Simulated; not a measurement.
EuSe: settings compared

The command:

```bash
dft run input.yaml --threads 1 --pin off --max-ram 2560MiB --backend cpu --events-out ev --progress --plain --runs-dir out
```

The input file (plane waves):

```yaml
crystal:
  lattice:
    - [3.0536639, 3.0536639, 0.0]
    - [-3.0536639, 3.0536639, 0.0]
    - [0.0, 0.0, 6.1073278]
  atoms:
    - { symbol: Eu, position: [0.0, 0.0, 0.0], spin: 6.9 }
    - { symbol: Eu, position: [0.5, 0.5, 0.5], spin: 6.9 }
    - { symbol: Se, position: [0.0, 0.0, 0.5] }
    - { symbol: Se, position: [0.5, 0.5, 0.0] }
kpoints:
  mp_grid: { grid: [4, 4, 3], shift: [0, 0, 0] }
magnetization:
  spin_polarized: true
scf:
  occupations: { method: gaussian, width: 0.0452 }
hamiltonian:
  pseudopotentials: { kind: paw }
  xc: pbe
  hubbard:
    projectors: all-electron-ortho-atomic
    sites: [{ species: Eu, l: f, u_eff: 4.29 }]
basis:
  ecutwfc: 420
output:
  forces: true
  stress: true
  eigenvalues: true
  write_density: true
  write_potential: true
  elf: true
  volumetric_format: npy
```

Origin of the cell: a known structure type with other elements, at an estimated volume, so it need not be a known compound.

Output of this run (shortened):

```
SCF iter   1: F=—  HF=-28475.595738 eV  Δρ=4.67e-2  dr2=2.85e0  dr2_m=9.37e-1  M=13.875 μB ∫|m|=14.047 μB  defer=17
SCF iter   2: F=—  HF=-28476.607215 eV  Δρ=2.92e-2  dr2=1.12e0  dr2_m=4.20e-1  M=13.878 μB ∫|m|=14.074 μB
SCF iter   3: F=—  HF=-28478.315764 eV  Δρ=1.53e-2  dr2=3.55e-1  dr2_m=6.52e-2  M=14.000 μB ∫|m|=14.265 μB
SCF iter   4: F=—  HF=-28478.848670 eV  Δρ=2.61e-3  dr2=2.66e-2  dr2_m=2.62e-3  M=14.000 μB ∫|m|=14.283 μB  defer=1
SCF iter   5: F=—  HF=-28478.853222 eV  Δρ=8.53e-4  dr2=3.95e-3  dr2_m=1.10e-4  M=14.000 μB ∫|m|=14.271 μB
[… 3 lines left out …]
SCF iter   1: F=—  HF=-28478.857315 eV  Δρ=6.09e-5  dr2=5.96e-6  dr2_m=1.09e-6  M=14.000 μB ∫|m|=14.268 μB
SCF iter   2: F=—  HF=-28478.857330 eV  Δρ=1.07e-4  dr2=1.88e-5  dr2_m=2.10e-6  M=14.000 μB ∫|m|=14.268 μB
SCF iter   3: F=—  HF=-28478.857324 eV  Δρ=1.92e-5  dr2=1.72e-6  dr2_m=1.75e-8  M=14.000 μB ∫|m|=14.268 μB
SCF iter   4: F=—  HF=-28478.857324 eV  Δρ=7.36e-6  dr2=2.58e-7  dr2_m=1.13e-8  M=14.000 μB ∫|m|=14.268 μB
SCF iter   5: F=-28478.857323 eV  HF=-28478.857323 eV  Δρ=2.71e-6  dr2=8.69e-9  dr2_m=2.41e-9  M=14.000 μB ∫|m|=14.268 μB
SCF 1 converged in 5 iterations: F = -28478.857323 eV  dr2 = 8.69e-9
SCF converged after 13 iterations (8 of them in the search for the orbital order of the open f shells)
Magnetization: 14.0000 μB (40.0000 up, 26.0000 down)
Absolute magnetization: 14.2591 μB (∫|ρ↑−ρ↓|, with the PAW one-centre terms)
Spin contamination: 0.0181 ħ² per cell (⟨S²⟩ above its minimum at these occupations)
Per-site moments (μB) at R_I (Å): [(6.870130, 1.259636), (6.870130, 1.259636), (-0.062086, 1.259636), (-0.062086, 1.259636)]
Free energy (F): -28478.857323 eV
Harris-Foulkes:  -28478.857323 eV  (|F-HF|=7.81e-9)
Internal energy: -28478.857311 eV  (E = F + TS)
E sigma→0 (E₀):  -28478.857317 eV
Entropy (-TS):   -0.000012 eV (-0.003 meV/atom)
Fermi energy:    10.347651 eV
--- Per-component energies (eV) ---
  E_band       = -726.728060
  E_kinetic    = 943.611385
  E_local      = -8671.770332  (includes V_loc(G=0)·N_el)
  E_nonlocal   = -234.364844
  E_hartree    = 3942.285812
  E_xc         = -565.386258
  E_vxc        = -605.523154  (∫ρ·V_xc dr)
  E_hubbard    = 0.220532  (on-site DFT+U / exact-exchange correction)
  E_vhub       = -29.496068  (the Hubbard potential's part of the band-sum identity)
  E_paw        = -16604.268916  (= ΣΔE_a)
  E_vpaw       = -13.754893  (= ΣTr[D̂ρ^β])
  E_aug_tail   = -0.001185  (compensation charges beyond the density's cutoff)
  E_ewald      = -7289.183505
  E_smearing   = -0.000012  (= −TS)
[… 3 lines left out …]
  atom   1  Eu     0.000000     0.000000     0.000000
  atom   2  Eu    -0.000000     0.000000    -0.000000
  atom   3  Se    -0.000000     0.000000     0.000000
  atom   4  Se    -0.000000     0.000000     0.000000
  max |Σ_I F_I| component: 0.0 eV/Å
--- Stress (GPa, compression-positive) ---
        2.523202       0.000000       0.000000
        0.000000       2.523202       0.000000
        0.000000       0.000000       2.470277
  P = ⅓ Tr σ = 2.5056 GPa (25.056 kbar)
Occupation matrices written to <dir>
```

The same input was run again with these changes:

1. `hamiltonian.xc` pbe → r2scan
2. `hamiltonian.dispersion` default → d3bjatm
3. `kpoints.mp_grid.grid` [4, 4, 3] → [1, 1, 1]
4. `magnetization.spin_polarized` true → [1, 2]; `scf.max_iter` default → 50; typed moments: Eu1 6.9, Eu2 6.9

```csv
run,end,SCF iterations,P (GPa),max force component (eV/Å),moment (μB),ΔE(σ→0) (meV/atom)
base,converged,13,2.51,0.000,14.00,0
1,converged,16,2.37,0.000,14.00,–
2,converged,13,0.59,0.000,14.00,–
3,converged,28,20.15,0.000,14.00,2882.67
4,input refused,0,–,–,–,–
```

Energies are compared only where functional, datasets, charge and starting cell are the same.

Not properties of the system: run 3 (too coarse or loose: `kpoints.mp_grid.grid` = [1, 1, 1]).

Caveats of the base run: no spin-orbit coupling, though heavy elements are present; one start, so the magnetic state may not be the lowest.

Run 1: the cutoff lies below the datasets' advice.

The base run took 30 s on 1 thread of Arm Neoverse V1, on a shared host, peak memory 0.44 GiB, from the program's own first density.
